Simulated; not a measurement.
input.yaml

```yaml
crystal:
  lattice:
    - [3.453958354, 0.0, 0.0]
    - [-1.726979177, 2.9912156782, 0.0]
    - [0.0, 0.0, 5.5481330775]
  atoms:
    - { symbol: Er, position: [0.3333333333, 0.6666666667, 0.25], spin: 3.321 }
    - { symbol: Er, position: [0.6666666667, 0.3333333333, 0.75], spin: -2.629 }
hamiltonian:
  xc: r2scan
  pseudopotentials:
    kind: paw
    paw:
      Er: "pseudopotentials/Er.paw"
basis:
  ecutwfc: 500
  fft_grid_basis: typed
kpoints:
  mp_grid: { grid: [13, 13, 7], shift: [0, 0, 0] }
magnetization:
  spin_polarized: true
scf:
  occupations: { method: fermi_dirac, width: 0.05 }
output:
  stress: true
```

Terminal output

```
Warning: where an SCF of this run starts from atoms to list the orders of its open shells, Er (site 0, from 0) starts with 2.52 μB on its 4f shell and 0.52 μB on its 5d shell, in the place of the 3.32 μB that the deck gives it: its open shells can hold no more by Hund's first rule. To start from spheres of the given moment, type scf.initial_density.shell_occupations: []
Engine: dft, x86_64-unknown-linux-gnu
Pseudopotentials: kind: paw
Pseudopotential: Er, paw, valence charge 22, recommended cutoff 500 eV (meta_gga) 
Functional definition: r2SCAN
  parameter k0 = 0.174
  parameter k1 = 0.065
  parameter a1 = 4.9479
  exchange = r2scan_x(k0 = k0, k1 = k1, a1 = a1)
  correlation = r2scan_c
Crystal: 2 atoms, lattice volume = 57.321 Å³
Basis set: ecut = 500 eV, 1461 PW (Γ), exchange–correlation on 108×108×180 points (64 copies of the dense FFT grid, shifted against one another)
Bands: 30, of which v1, the nominal top of the filled ones, is band 22 counted from 1 (21 counted from 0)
Symmetry: 12 space group operations
Space group: P-6m2 (ITA 187), of the structure as read, at distance tolerance 3.9e-5 Å
Magnetic group: BNS 187.209 (UNI 1439), of the structure as read, at distance tolerance 3.9e-5 Å
k-points: 84 of 1183 (time reversal used)
Non-local potential: Er, projectors of the file, l = 0: 3, l = 1: 2, l = 2: 2, l = 3: 3
PAW form: soft (Blöchl's): semilocal exchange-correlation on the pseudo side does not see the compensation charge
PAW frozen core: Er, regenerated for the run's functional (the file was generated under x = pbe(κ = 0.804, μ = 0.2195149727645171), c = pbe(β = 0.06672455060314922))
PAW one-centre angular grid: Er, 2702 points (default); XC on 160 Gauss nodes
Initial density: superposition of atomic densities (chi_scale 0.1, normalization cell)
Starting moments: Σ|m| = 5.95 μB on 2 of 2 sites
Initial wavefunctions: pseudopotential atomic-orbital guess
Functional: x = r2scan, c = r2scan; τ floored in thin density (d = 2e-4 eV/Å³)
iter 1 solved again at ethr=7.55e-4 eV; its pass at ethr=3.10e-3 eV (dr2=3.32e-1 eV) is discarded
SCF iter   1: F=—  HF=-24194.580133 eV  |F-HF|=—  |Δ(HF+E_count)|=         —  Δρ=1.70e-2 (↑1.70e-2 ↓1.61e-2)  dr2=3.17e-1  dr2_τ=6.54e-3  dr2_m=4.63e-2  M=0.198 μB ∫|m|=5.302 μB  β_m=0.58  ethr=7.55e-4  ⟨swp⟩=2.6  Hψ=28384  notcnv=0
Mixer restart at iter 1: flushing history
spin=Collinear: Kerker preconditioning applied to the charge; magnetization (m = ρ↑ − ρ↓) channel mixes plain (no charge-response kernel on spin).
...
spin=Collinear: Kerker preconditioning applied to the charge; magnetization (m = ρ↑ − ρ↓) channel mixes plain (no charge-response kernel on spin).
SCF iter   2: F=-24199.030749 eV  HF=-24199.045182 eV  |F-HF|=1.44e-2  |Δ(HF+E_count)|=   2.95e-1  Δρ=2.84e-3 (↑1.71e-3 ↓2.84e-3)  dr2=7.87e-3  dr2_τ=5.97e-5  dr2_m=8.53e-4  M=0.983 μB ∫|m|=6.731 μB  ethr=5.84e-6  ⟨swp⟩=2.9  Hψ=88066  notcnv=0
SCF iter   3: F=-24199.087154 eV  HF=-24199.093026 eV  |F-HF|=5.87e-3  |Δ(HF+E_count)|=   4.78e-2  Δρ=2.25e-3 (↑1.05e-3 ↓2.25e-3)  dr2=5.94e-3  dr2_τ=1.12e-5  dr2_m=8.02e-4  M=1.107 μB ∫|m|=6.834 μB  ethr=2.27e-6  ⟨swp⟩=2.5  Hψ=56054  notcnv=0
SCF iter   4: F=-24199.099264 eV  HF=-24199.100534 eV  |F-HF|=1.27e-3  |Δ(HF+E_count)|=   7.51e-3  Δρ=9.79e-4 (↑6.40e-4 ↓9.79e-4)  dr2=1.06e-3  dr2_τ=1.57e-6  dr2_m=1.63e-4  M=1.129 μB ∫|m|=6.841 μB  ethr=2.27e-6  ⟨swp⟩=2.0  Hψ=42553  notcnv=0
SCF iter   5: F=-24199.100798 eV  HF=-24199.100937 eV  |F-HF|=1.39e-4  |Δ(HF+E_count)|=   4.03e-4  Δρ=3.64e-4 (↑1.72e-4 ↓3.64e-4)  dr2=1.18e-4  dr2_τ=7.20e-8  dr2_m=2.00e-5  M=1.126 μB ∫|m|=6.843 μB  ethr=2.27e-6  ⟨swp⟩=2.0  Hψ=35250  notcnv=0
SCF iter   6: F=-24199.100946 eV  HF=-24199.100948 eV  |F-HF|=1.62e-6  |Δ(HF+E_count)|=   1.07e-5  Δρ=2.35e-5 (↑2.24e-5 ↓2.35e-5)  dr2=1.04e-6  dr2_τ=1.16e-8  dr2_m=7.28e-8  M=1.122 μB ∫|m|=6.841 μB  ethr=5.05e-7  ⟨swp⟩=1.4  Hψ=26715  notcnv=0
SCF iter   7: F=-24199.100949 eV  HF=-24199.100949 eV  |F-HF|=1.58e-7  |Δ(HF+E_count)|=   1.05e-6  Δρ=1.03e-5 (↑1.03e-5 ↓4.61e-6)  dr2=1.30e-7  dr2_τ=6.08e-10  dr2_m=1.24e-8  M=1.123 μB ∫|m|=6.842 μB  ethr=4.83e-9  ⟨swp⟩=2.2  Hψ=36267  notcnv=0
SCF iter   8: F=-24199.100949 eV  HF=-24199.100949 eV  |F-HF|=3.03e-8  |Δ(HF+E_count)|=   3.72e-8  Δρ=2.65e-6 (↑2.12e-6 ↓2.65e-6)  dr2=3.62e-8  dr2_τ=7.71e-11  dr2_m=1.19e-9  M=1.123 μB ∫|m|=6.842 μB  ethr=2.27e-10  ⟨swp⟩=2.6  Hψ=36312  notcnv=0
SCF iter   9: F=-24199.100949 eV  HF=-24199.100949 eV  |F-HF|=1.48e-9  |Δ(HF+E_count)|=   1.31e-8  Δρ=9.69e-7 (↑8.18e-7 ↓9.69e-7)  dr2=1.06e-9  dr2_τ=3.95e-12  dr2_m=1.48e-10  M=1.123 μB ∫|m|=6.842 μB  ethr=9.32e-11  ⟨swp⟩=1.7  Hψ=32459  notcnv=0
SCF iter  10: F=-24199.100949 eV  HF=-24199.100949 eV  |F-HF|=1.58e-9  |Δ(HF+E_count)|=  4.73e-11  Δρ=9.84e-7 (↑8.49e-7 ↓9.84e-7)  dr2=1.15e-9  dr2_τ=5.21e-12  dr2_m=1.46e-10  M=1.123 μB ∫|m|=6.842 μB  ethr=2.41e-12  ⟨swp⟩=2.7  Hψ=50812  notcnv=0
SCF 4 converged in 10 iterations: F = -24199.100949 eV  dr2 = 1.15e-9
iter 1 solved again at ethr=2.62e-12 eV; its pass at ethr=3.10e-3 eV (dr2=1.15e-9 eV) is discarded
SCF iter   1: F=-24199.100949 eV  HF=-24199.100949 eV  |F-HF|=1.58e-9  |Δ(HF+E_count)|=         —  Δρ=9.84e-7 (↑8.49e-7 ↓9.84e-7)  dr2=1.15e-9  dr2_τ=5.22e-12  dr2_m=1.46e-10  M=1.123 μB ∫|m|=6.842 μB  β_m=1.20  ethr=2.62e-12  ⟨swp⟩=2.1  Hψ=69011  notcnv=0
spin=Collinear: Kerker preconditioning applied to the charge; magnetization (m = ρ↑ − ρ↓) channel mixes plain (no charge-response kernel on spin).
SCF iter   2: F=-24199.100949 eV  HF=-24199.100949 eV  |F-HF|=7.71e-9  |Δ(HF+E_count)|=  5.68e-10  Δρ=2.23e-6 (↑2.18e-6 ↓2.23e-6)  dr2=7.10e-9  dr2_τ=4.09e-12  dr2_m=1.52e-9  M=1.123 μB ∫|m|=6.842 μB  ethr=2.62e-12  ⟨swp⟩=4.3  Hψ=31971  notcnv=0
SCF 5 converged in 2 iterations: F = -24199.100949 eV  dr2 = 7.10e-9
Symmetry: 1 space group operations
k-points: 592 of 1183 (time reversal used)
iter 1 solved again at ethr=1.62e-11 eV; its pass at ethr=2.27e-6 eV (dr2=7.11e-9 eV) is discarded
SCF iter   1: F=-24199.100949 eV  HF=-24199.100949 eV  |F-HF|=7.62e-9  |Δ(HF+E_count)|=         —  Δρ=2.23e-6 (↑2.19e-6 ↓2.23e-6)  dr2=7.11e-9  dr2_τ=4.12e-12  dr2_m=1.52e-9  M=1.123 μB ∫|m|=6.842 μB  ethr=1.62e-11  ⟨swp⟩=1.0  Hψ=211188  notcnv=0
spin=Collinear: Kerker preconditioning applied to the charge; magnetization (m = ρ↑ − ρ↓) channel mixes plain (no charge-response kernel on spin).
SCF iter   2: F=-24199.100895 eV  HF=-24199.100941 eV  |F-HF|=4.57e-5  |Δ(HF+E_count)|=   7.81e-6  Δρ=2.05e-4 (↑2.05e-4 ↓1.09e-4)  dr2=3.61e-5  dr2_τ=3.89e-8  dr2_m=5.53e-6  M=1.123 μB ∫|m|=6.840 μB  ethr=2.27e-6  ⟨swp⟩=2.1  Hψ=176716  notcnv=0
SCF iter   3: F=-24199.100944 eV  HF=-24199.100945 eV  |F-HF|=1.13e-6  |Δ(HF+E_count)|=   3.57e-6  Δρ=3.46e-5 (↑5.14e-6 ↓3.46e-5)  dr2=9.82e-7  dr2_τ=3.12e-9  dr2_m=1.53e-7  M=1.123 μB ∫|m|=6.842 μB  ethr=1.63e-7  ⟨swp⟩=1.4  Hψ=76683  notcnv=0
```

The run was cut off at its time limit.

The f occupation was not exhaustively searched.

The r2SCAN equation of state behind this (2 atoms in its input) was stopped at its time limit after 12 min of wall time on 4 threads (processor not recorded). The program was a development build.
